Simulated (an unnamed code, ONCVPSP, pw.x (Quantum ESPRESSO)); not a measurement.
From atom to crystal: ONCV potential for Cd (Z = 48)

```
Element                 : Cd (Z = 48)
Generator               : ONCVPSP 4.0.1.1 (patched build)
Type                    : optimised norm-conserving Vanderbilt (ONCV)
Functional              : PBE
Relativity              : scalar-relativistic
Frozen core             : [Ar] 3d10 4s2
Valence charge          : 18
Reference configuration : 4p6 4d10 5s2
Partial waves           : 5s: rc 2.40 bohr, ncon 4, nbas 9, qcut 2.7 1/bohr, 2 projectors, debl 2.8 Ha; 4p: rc 1.40 bohr, ncon 4, nbas 9, qcut 10.8 1/bohr, 3 projectors, debl 2.7 Ha; 4d: rc 1.80 bohr, ncon 3, nbas 8, qcut 9.9 1/bohr, 2 projectors, debl 3.3 Ha
Local potential         : polynomial inside 1.05 bohr (lpopt 5, dvloc0 -1 Ha)
Core correction         : Teter function, fcfact 2.25, rcfact 1.75
```

Crystal test: fcc Cd in pw.x 7.5, no spin, 13³ k-points, Fermi–Dirac smearing 0.01 Ry, cutoffs 100/400 Ry. The reference is all-electron LAPW (unnamed code) with the same functional, mesh and smearing; V0 and B0 come from Birch–Murnaghan fits to the pressures at five volumes. Errors are pseudo minus all-electron; Δ is the rms difference of the E(V) curves that follow from these fits, minima aligned, over ±6 % about the mean V0. Mesh and smearing are coarse, so the numbers serve the comparison and aren't converged zero-temperature values; the lattice is a test structure that the element need not adopt.

| V (Å³/atom) | P all-electron (GPa) | P pseudo (GPa) |
| --- | --- | --- |
| 21.763 | 2.37 | -30.90 |
| 22.335 | 1.04 | -30.32 |
| 22.908 | -0.07 | -29.70 |
| 23.481 | -1.01 | -29.03 |
| 24.053 | -1.79 | -28.33 |

All-electron: a0 = 4.506 Å (V0 = 22.87 Å³/atom), B0 = 41.2 GPa.

Pseudopotential: mean pressure error (GPa): -29.77. The pressure does not cross zero within the volumes sampled, so no fit is given. This is a poor potential for the solid. The pseudo pressure rises with volume over the whole range, a mechanical instability. Note: ghosts flagged at negative energy: s at -136.8 eV; no localised positive-energy state flagged. A true bound ghost makes a file unfit for plane-wave use.

At the middle volume, how do free energy and pressure move when the wave cutoff is lowered (ecutrho kept at four times it)?

| cutoff (Ry) | shift of F (meV/atom) | shift of P (GPa) |
| --- | --- | --- |
| 45 | +33267.3 | -354.00 |
| 60 | +11007.9 | -331.53 |
| 80 | +263.1 | -18.34 |

The run at the middle volume (84 k-points, 11 iterations) took about 1.7 min on one core of a shared host (Neoverse-N1, 64 threads, 124 GiB, load 57).
